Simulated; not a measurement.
**From three elastic constants to directional properties of BP**

Level of theory: DFT HSE06, scalar-relativistic, plane waves, PAW. Plane waves to 420 eV; Γ-centred k mesh 8×8×8; fixed occupations. No spin polarisation.

The cell is fixed (symmetry leaves no force on the atoms) and stands under -0.3 GPa:
```cif
data_structure
_symmetry_space_group_name_H-M 'P 1'
_symmetry_Int_Tables_number 1
_cell_length_a 3.2005
_cell_length_b 3.2005
_cell_length_c 3.2005
_cell_angle_alpha 60.000
_cell_angle_beta 60.000
_cell_angle_gamma 60.000
_cell_volume 23.18
loop_
_atom_site_label
_atom_site_type_symbol
_atom_site_fract_x
_atom_site_fract_y
_atom_site_fract_z
_atom_site_occupancy
B1 B 0.00000 0.00000 0.00000 1
P1 P 0.25000 0.25000 0.25000 1
```

The cell is the ideal cubic zincblende prototype.

With ions relaxed, on the cubic axes: C11 = 365.1, C12 = 77.8, C44 = 198.5 GPa. The density is 2.993 g/cm³.

Task: Is the crystal stable against strain, and how anisotropic is it?

Result: Born's conditions hold: C11 + 2C12 = 520.7, C11 − C12 = 287.3 and C44 = 198.5 GPa are all positive. B = (C11 + 2C12)/3 = 173.6 GPa. The two shear moduli are C44 and C′ = (C11 − C12)/2 = 143.7 GPa, so Zener's ratio is A = C44/C′ = 1.38: the tetragonal shear C′ is the soft one, as in many fcc and bcc metals and zincblende crystals. The Cauchy pressure C12 − C44 is -120.7 GPa; it would vanish for pair forces between atoms on inversion centres at zero pressure, and a negative value is usual with directional bonding, though many-body forces give one in some ionic oxides too.

Task: Give the sound speeds along the three symmetry directions.

Result: The Christoffel equation gives ρv² for each branch:
| direction | branch | ρv² | GPa | v (m/s) |
| --- | --- | --- | --- | --- |
| [100] | L | C11 | 365.1 | 11045 |
| [100] | T (×2) | C44 | 198.5 | 8144 |
| [110] | L | (C11 + C12 + 2C44)/2 | 420.0 | 11845 |
| [110] | T, u ∥ [001] | C44 | 198.5 | 8144 |
| [110] | T, u ∥ [1-10] | (C11 − C12)/2 | 143.7 | 6928 |
| [111] | L | (C11 + 2C12 + 4C44)/3 | 438.2 | 12100 |
| [111] | T (×2) | (C11 − C12 + C44)/3 | 161.9 | 7356 |

In a piezoelectric crystal some branches stiffen further, which is left out.

Task: How does Young's modulus depend on direction?

Result: Inverting gives S11 = 2.960, S12 = -0.520, S44 = 5.038 TPa⁻¹. Along a unit vector (l, m, n), 1/E = S11 − 2(S11 − S12 − S44/2)(l²m² + m²n² + n²l²), where the last bracket is 0, 1/4 and 1/3 for [100], [110] and [111]: E = 338, 403 and 431 GPa. With A > 1 the body diagonal is stiffest. For a film on (001), the biaxial modulus is C11 + C12 − 2C12²/C11 = 410 GPa and the normal strain is −2C12/C11 = -0.43 times the in-plane one.

Cost: 2 runs of about 87 core-minutes in all, on Intel Xeon Platinum 8259CL (Skylake/Cascade Lake) (shared hosts).